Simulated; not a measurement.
# An added Si started as a split pair with an O atom in rocksalt CaO, 65 atoms, charge 0

Method: DFT, PBEsol, PAW, plane waves.

Command:

```sh
dft run in.yaml --threads 7 --pin off --max-ram 13300MiB --runs-dir r --events-out ev --progress --plain
```

The input less its lattice and atoms:

```yaml
crystal:
  symmetry: { detect: false }
kpoints:
  mp_grid: { grid: [1, 1, 1], shift: [0.25, 0.25, 0.25] }
hamiltonian:
  xc: pbesol
scf:
  occupations: { method: fermi_dirac, width: 0.01 }
relax:
  f_tol: 0.03
  max_steps: 80
  escape_saddle: false
  adjacent_minimum: "off"
output:
  forces: true
  eigenvalues: true
  populations: true
```

Start:

```xyz
65
Lattice="9.5352 0.0000 0.0000 0.0000 9.5352 0.0000 0.0000 0.0000 9.5352" Properties=species:S:1:pos:R:3 pbc="T T T"
O     2.4220    9.5292    0.0120
O     2.3738    0.0201    4.7985
O     2.3753    4.7602    0.0290
O     1.6796    4.0699    4.7692
O     7.1451    9.5018    9.5326
O     7.1321    0.0294    4.7650
O     7.1368    4.7477    9.5267
O     7.1464    4.7546    4.7773
O     0.0177    2.3809    0.0275
O     0.0298    2.3949    4.7635
O     0.0177    7.1314    0.0037
O     9.5218    7.1353    4.7278
O     4.7814    2.3916    9.5180
O     4.7449    2.3564    4.7477
O     4.7567    7.1770    9.5286
O     4.7685    7.1152    4.7685
O     9.5312    0.0378    2.3635
O     0.0021    9.5229    7.1519
O     0.0172    4.7486    2.3799
O     9.5165    4.7528    7.1556
O     4.7634    0.0407    2.3870
O     4.7623    9.5121    7.1389
O     4.7793    4.7518    2.4081
O     4.7626    4.7857    7.1708
O     2.3818    2.3334    2.3762
O     2.3736    2.3897    7.1361
O     2.3975    7.1608    2.3894
O     2.3555    7.1401    7.1833
O     7.1358    2.4129    2.4103
O     7.1728    2.3681    7.1757
O     7.1449    7.1656    2.3854
O     7.1533    7.1360    7.1660
Ca    0.0204    0.0289    0.0055
Ca    9.5352    0.0317    4.7739
Ca    9.4992    4.7708    0.0286
Ca    9.5085    4.7390    4.7490
Ca    4.7605    0.0066    9.5312
Ca    4.8147    0.0321    4.7619
Ca    4.7733    4.7449    0.0048
Ca    4.7804    4.7532    4.7885
Ca    2.3870    2.3721    9.5148
Ca    2.3510    2.4171    4.7290
Ca    2.3616    7.1740    9.5334
Ca    2.3914    7.1865    4.7375
Ca    7.1424    2.4237    0.0058
Ca    7.1405    2.3647    4.7920
Ca    7.1382    7.1528    9.5325
Ca    7.1530    7.1622    4.7593
Ca    2.4408    0.0179    2.3920
Ca    2.3753    0.0386    7.1627
Ca    2.3702    4.7732    2.3601
Ca    2.3828    4.7621    7.1423
Ca    7.1495    0.0310    2.3623
Ca    7.1580    9.5163    7.1497
Ca    7.1288    4.7570    2.3889
Ca    7.1283    4.7874    7.1674
Ca    0.0505    2.4004    2.3884
Ca    0.0231    2.4041    7.1863
Ca    0.0115    7.1691    2.3918
Ca    0.0176    7.1632    7.1330
Ca    4.7630    2.3863    2.3946
Ca    4.7994    2.3982    7.1477
Ca    4.7284    7.1737    2.4204
Ca    4.8107    7.1218    7.1393
Si    3.0807    5.4875    4.7678
```

Steps:

```
 step  energy less the first (eV)  largest force component (eV/Å)
start                       0.000                          14.330
    1                      -6.237                           6.005
    2                      -9.182                           2.594
    3                      -9.628                           0.415
    4                      -9.632                           0.444
    5                      -9.765                           0.410
    6                      -9.846                           0.477
    7                     -10.059                           0.571
    8                     -10.224                           0.454
    9                     -10.311                           0.244
   10                     -10.316                           0.039
   11                     -10.316                           0.037
   12                     -10.316                           0.008
```

A structure on the way, about -9.18 eV from the start:

```
O Ca Si
1.0
     9.53520    0.00000    0.00000
     0.00000    9.53520    0.00000
     0.00000    0.00000    9.53520
O Ca Si
32 32 1
Direct
  0.25182 0.00108 0.00001
  0.24813 0.00380 0.50130
  0.25047 0.49974 0.00132
  0.19667 0.44703 0.50083
  0.75000 0.99868 0.00031
  0.74797 0.99969 0.50037
  0.74994 0.49902 0.00025
  0.75218 0.49866 0.50073
  0.00092 0.24963 0.00080
  0.99297 0.24226 0.49961
  0.99983 0.74935 0.00073
  0.99947 0.75128 0.49801
  0.50089 0.24975 0.99908
  0.50123 0.24889 0.49985
  0.49953 0.75056 0.99996
  0.50192 0.75044 0.49974
  0.99963 0.00170 0.24988
  0.00022 0.99942 0.74939
  0.99824 0.50069 0.24771
  0.99658 0.50028 0.75246
  0.49927 0.00067 0.25158
  0.49978 0.99833 0.74828
  0.50758 0.49395 0.24613
  0.50702 0.49483 0.75554
  0.25116 0.24627 0.24799
  0.25074 0.24787 0.75243
  0.24548 0.75869 0.24601
  0.24256 0.75668 0.75611
  0.74906 0.25146 0.25170
  0.75022 0.24931 0.75039
  0.74872 0.75034 0.25150
  0.74838 0.74892 0.74944
  0.00123 0.00103 0.00070
  0.99380 0.00502 0.50030
  0.99793 0.50110 0.00119
  0.98637 0.49973 0.49928
  0.49953 0.99921 0.99936
  0.50472 0.00154 0.50073
  0.50106 0.49914 0.00043
  0.53958 0.48682 0.50073
  0.25072 0.24910 0.99973
  0.24935 0.23805 0.49926
  0.24878 0.75250 0.99954
  0.23789 0.79223 0.49911
  0.74960 0.25201 0.00014
  0.75403 0.24332 0.50066
  0.74890 0.75031 0.00073
  0.75014 0.75370 0.49893
  0.25212 0.00304 0.24461
  0.25020 0.00248 0.75447
  0.24714 0.49918 0.23949
  0.24735 0.49821 0.75993
  0.74992 0.00136 0.24888
  0.75068 0.99913 0.75122
  0.75035 0.49936 0.24567
  0.75157 0.50106 0.75587
  0.00270 0.25170 0.25121
  0.00139 0.25250 0.74961
  0.99930 0.75096 0.24843
  0.99979 0.74985 0.75168
  0.49982 0.24939 0.24868
  0.50038 0.24931 0.75244
  0.49429 0.74592 0.25295
  0.49590 0.74462 0.74782
  0.30861 0.56027 0.49960
```

End:

```
O Ca Si
1.0
     9.53520    0.00000    0.00000
     0.00000    9.53520    0.00000
     0.00000    0.00000    9.53520
O Ca Si
32 32 1
Direct
  0.25213 0.99921 0.00135
  0.25159 0.00158 0.49866
  0.25155 0.50182 0.99895
  0.16008 0.41033 0.59369
  0.75157 0.00184 0.99866
  0.74923 0.99952 0.49804
  0.74894 0.50239 0.00134
  0.75129 0.50186 0.49865
  0.00196 0.25225 0.99737
  0.98554 0.23582 0.48829
  0.00172 0.75368 0.00080
  0.99974 0.75215 0.49891
  0.50340 0.25201 0.00078
  0.50189 0.25002 0.49891
  0.50137 0.75165 0.99888
  0.50438 0.75464 0.49744
  0.00158 0.99951 0.24689
  0.00201 0.00281 0.74779
  0.99770 0.50128 0.24654
  0.98459 0.51169 0.76508
  0.50124 0.00184 0.24904
  0.50362 0.99990 0.74837
  0.50311 0.50287 0.24723
  0.50415 0.50141 0.75264
  0.25098 0.24789 0.24645
  0.26136 0.23490 0.76506
  0.25258 0.75332 0.24731
  0.25112 0.75449 0.75270
  0.74922 0.25188 0.24690
  0.75251 0.25230 0.74780
  0.75156 0.75152 0.24905
  0.74960 0.75391 0.74836
  0.00054 0.00352 0.99661
  0.99555 0.00100 0.49858
  0.99553 0.50191 0.99909
  0.97668 0.50468 0.49313
  0.50324 0.00209 0.99844
  0.50660 0.00152 0.49917
  0.50666 0.50146 0.99958
  0.52760 0.50196 0.49957
  0.25163 0.24581 0.99907
  0.25435 0.22696 0.49303
  0.25117 0.75696 0.99961
  0.25165 0.77789 0.49961
  0.75321 0.25084 0.99660
  0.75071 0.24583 0.49857
  0.75179 0.75353 0.99845
  0.75120 0.75692 0.49916
  0.25106 0.00080 0.24343
  0.25163 0.00111 0.75474
  0.25047 0.50071 0.22254
  0.25748 0.50787 0.77375
  0.75163 0.00193 0.24678
  0.75354 0.00385 0.74979
  0.75051 0.50134 0.24344
  0.75080 0.50191 0.75473
  0.99999 0.25027 0.24857
  0.01098 0.26125 0.74000
  0.00247 0.75140 0.24866
  0.00038 0.75089 0.74998
  0.50110 0.25276 0.24866
  0.50057 0.25067 0.74996
  0.50111 0.75138 0.24926
  0.50165 0.75195 0.74777
  0.25697 0.50717 0.49455
```

The run converged.

Time: 3.2 min of wall time on 7 threads of a Neoverse-V2 processor, on a host shared with other runs; peak host memory 1.9 GiB.

How much energy did the relaxation gain, and which atom moved most?

10.32 eV in 12 steps, from a start with small random displacements (neighbours that lie too close to an added atom are first pushed off); atom 4 (O) moved 0.92 Å, the median atom 0.05 Å (drift of the whole cell removed).

The run had no spin, and a state with a moment may lie lower. The one k point has no symmetry partners, which can distort the end along one axis.
